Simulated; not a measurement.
Theory: DFT PBE, scalar-relativistic, plane waves, PAW. Several structures of Bi₃F were relaxed, and the powder pattern of one of them was computed from 10° to 70° in 2θ (λ = 1.5406 Å; lines under 1 % are left out).

Cu Kα1 powder pattern (kinematic, no thermal factors).
2θ (°) (relative intensity): 19.53 (7), 20.88 (25), 26.17 (7), 32.87 (100), 34.99 (7), 37.35 (36), 39.67 (15), 42.49 (4), 43.17 (8), 48.14 (3), 52.10 (5), 53.84 (13), 53.91 (2), 55.61 (23), 57.83 (2), 58.38 (2), 60.83 (2), 64.54 (30), 65.84 (1), 67.42 (2), 67.70 (13), 68.92 (12)

Task: Which structure gives it?
1.

Space group P6/mmm (No. 191). a = 5.468 Å, b = 5.468 Å, c = 4.605 Å, α = 90.00°, β = 90.00°, γ = 120.00°
```csv
atom,site,symmetry,x,y,z
Bi,1b,6/mmm,0.0000,0.0000,0.5000
Bi,2c,-6m2,0.3333,0.6667,0.0000
F,1a,6/mmm,0.0000,0.0000,0.0000
```

2.

Space group I4/mmm (No. 139). a = 4.812 Å, b = 4.812 Å, c = 9.082 Å, α = 90.00°, β = 90.00°, γ = 90.00°
| atom | site | symmetry | x | y | z |
| --- | --- | --- | --- | --- | --- |
| Bi | 2b | 4/mmm | 0.5000 | 0.5000 | 0.0000 |
| Bi | 4d | -4m2 | 0.5000 | 0.0000 | 0.2500 |
| F | 2a | 4/mmm | 0.0000 | 0.0000 | 0.0000 |

3.

Space group P4/mmm (No. 123). a = 3.759 Å, b = 3.759 Å, c = 7.296 Å, α = 90.00°, β = 90.00°, γ = 90.00°
| atom | site | symmetry | x | y | z |
| --- | --- | --- | --- | --- | --- |
| Bi | 2h | 4mm | 0.5000 | 0.5000 | 0.2172 |
| Bi | 1b | 4/mmm | 0.0000 | 0.0000 | 0.5000 |
| F | 1a | 4/mmm | 0.0000 | 0.0000 | 0.0000 |

Result: 2. Its strongest line, at 2θ = 32.87°, has d = λ/(2 sin θ) = 2.723 Å and is the (1 1 2) reflection of the conventional I4/mmm cell with a = 4.812 Å, c = 9.082 Å. The others have their strongest lines at 27.0° (1); 34.2° (3).

The cells needn't be stable.
